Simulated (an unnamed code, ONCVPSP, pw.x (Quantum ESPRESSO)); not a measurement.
Ir: does the ONCV potential hold in the solid?

- Element: Ir
- Generator: ONCVPSP 4.0.1.1 (patched build)
- Type: optimised norm-conserving Vanderbilt (ONCV)
- Functional: PBE
- Relativity: scalar-relativistic
- Frozen core: [Kr] 4d10 4f14
- Valence charge: 17
- Reference configuration: 5s2 5p6 5d7 6s1 (charge +1)
- Partial waves: 5s+6s: rc 1.50 bohr, ncon 4, nbas 8, qcut 7.8 1/bohr, 2 projectors; 5p: rc 1.75 bohr, ncon 4, nbas 9, qcut 6.6 1/bohr, 2 projectors, debl 2.2 Ha; 5d: rc 1.50 bohr, ncon 3, nbas 6, qcut 6.8 1/bohr, local
- Local potential: the d channel
- Core correction: Teter function, fcfact 2, rcfact 1.2

In the p channel the program set the typed energies aside and used -2.317, 0.250 Ha.

Crystal test: sc Ir in pw.x 7.5, no spin, 13³ k-points, Fermi–Dirac smearing 0.01 Ry, cutoffs 65/260 Ry. The reference is all-electron LAPW (unnamed code) with the same functional, mesh and smearing; V0 and B0 come from Birch–Murnaghan fits to the pressures at five volumes. Errors are pseudo minus all-electron; Δ is the rms difference of the E(V) curves that follow from these fits, minima aligned, over ±6 % about the mean V0. Mesh and smearing are coarse, so the numbers serve the comparison and aren't converged zero-temperature values; the lattice is a test structure that the element need not adopt.

All-electron: a0 = 2.573 Å (V0 = 17.04 Å³/atom), B0 = 242.7 GPa.

**Question.** How far does the potential miss the all-electron equation of state?

**Answer.** mean pressure error (GPa): -1.97; a0 (Å): 2.566; a0 error (%): -0.27; B0 error (%): +0.8; Δ (meV/atom): 7.2.

```tsv
V (Å³/atom)	P all-electron (GPa)	P pseudo (GPa)
16.105	15.75	13.37
16.529	7.96	5.80
16.953	1.24	-0.71
17.377	-4.54	-6.31
17.801	-9.51	-11.10
```

**Question.** At the middle volume, how do free energy and pressure move when the wave cutoff is lowered (ecutrho kept at four times it)?

**Answer.**

| cutoff (Ry) | shift of F (meV/atom) | shift of P (GPa) |
| --- | --- | --- |
| 29 | +4398.4 | -142.11 |
| 39 | +654.0 | -33.31 |
| 52 | +25.3 | -2.47 |

The run at the middle volume (84 k-points, 9 iterations) took about 9 s on one core of a shared host (Intel(R) Xeon(R) Platinum 8488C, 96 threads, 372 GiB, load 27).
